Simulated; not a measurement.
## SnPb₂Se₃: stable or not

The cell was found from a structure generator's guess, not taken from experiment.

Theory: DFT PBE, scalar-relativistic, plane waves, PAW. Cutoff 420 eV, Γ-centred 4×4×6 mesh (12-atom cell), Gaussian smearing of 0.02 eV, no spin polarisation.

```
Sn Pb Se
1.0
     6.48898   -6.16116    0.00000
     6.48898    6.16116    0.00000
     0.00000    0.00000    4.42272
Sn Pb Se
2 4 6
Direct
  0.13291 0.86709 0.25000
  0.86709 0.13291 0.75000
  0.80190 0.53542 0.25000
  0.46458 0.19810 0.25000
  0.53542 0.80190 0.75000
  0.19810 0.46458 0.75000
  0.02588 0.30012 0.25000
  0.69988 0.97412 0.25000
  0.35640 0.64360 0.25000
  0.30012 0.02588 0.75000
  0.97412 0.69988 0.75000
  0.64360 0.35640 0.75000
```

Energies over the elements count from the elements' standard structures at the same level, with no fitted energy shifts. The references include grey tin.

**Question.** These tests were run: energy against the elements; phonons on a 1×1×2 q mesh. What do they show?

**Answer.**

| test | result |
| --- | --- |
| energy against the elements | −0.482 eV/atom |
| phonons on a 1×1×2 q mesh | imaginary modes down to 34i cm⁻¹ |

It fails one test: phonons on a 1×1×2 q mesh. So it isn't even a local minimum.

No dispersion correction is applied, so the spacing and binding between layers, chains or molecules are poorly described. Spin–orbit coupling, which can matter for Pb, is left out. The reference form of Se is held partly by dispersion forces, which this level lacks. The run for the phonons used a 4×4×6 k mesh.

Wall times, where recorded: PBE single point (12 atoms), 2.3 s; PBE cell relaxation (12 atoms), 17 s; PBE phonon run, 26 min. They ran on 4 threads of AMD EPYC 9R45 (Zen 5). Launch command: `dft run input.yaml --threads 4 --pin off --max-ram 8192MiB --backend cpu --events-out ev --progress --plain --runs-dir out`. Each time covers all that its run computed. The hosts were shared, so the times are rough. The program was a development build.
